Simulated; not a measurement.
# HfTe2: the cost of one run

Program: an electronic-structure code. Level of theory: DFT PBE, scalar-relativistic, plane waves, PAW, unless a step names another level. These are calculated values, not measurements.

## Step 1: The structure to begin with

It takes space group P-3m1 (No. 164, trigonal). Conventional cell: a = 3.977 Å, b = 3.977 Å, c = 7.222 Å, α = 90.00°, β = 90.00°, γ = 120.00°. Hf (site symmetry -3m) is surrounded by 6 Te at 2.90 Å. Te (site symmetry 3m) has 3 Hf at 2.90 Å as nearest neighbours.

As a file:

```
Hf Te
1.0
     3.97718    0.00000    0.00000
    -1.98859    3.44434    0.00000
     0.00000    0.00000    7.22203
Hf Te
1 2
Direct
  0.00000 0.00000 0.00000
  0.66667 0.33333 0.75465
  0.33333 0.66667 0.24535
```

It came out lowest among 24 distinct ends of the trial cells. At a tolerance of 0.05 Å it has space group P-3m1 (No. 164).

## Step 2: Relaxing to 0.001 eV/Å, on the response runs' mesh and smearing

Contents of input.yaml:

```yaml
crystal:
  lattice:
    - [3.9771842823, 0.0, 0.0]
    - [-1.9885921412, 3.444342624, 0.0]
    - [0.0, 0.0, 7.2220307723]
  atoms:
    - { symbol: Hf, position: [0.0, 0.0, 0.0] }
    - { symbol: Te, position: [0.6666666667, 0.3333333333, 0.7546450176] }
    - { symbol: Te, position: [0.3333333333, 0.6666666667, 0.2453549824] }
basis:
  ecutwfc: 420
kpoints:
  mp_grid: { grid: [12, 12, 6] }
hamiltonian:
  xc: pbe
scf:
  occupations: { method: gaussian, width: 0.1 }
output:
  forces: true
  stress: true
  eigenvalues: true
relax:
  adjacent_minimum: "off"
  f_tol: 0.001
  max_steps: 60
  cell: { stress_tol: 0.01 }
```

Command:

```console
$ dft run input.yaml --threads 3 --pin off --max-ram 7680MiB --backend cpu --events-out ev --progress --plain --runs-dir out
```

What time and memory should one allow on 3 threads of Intel Xeon Platinum 8259CL at 2.50GHz (Skylake/Cascade Lake), shared host?

About 39 s, with a peak of 0.65 GiB.
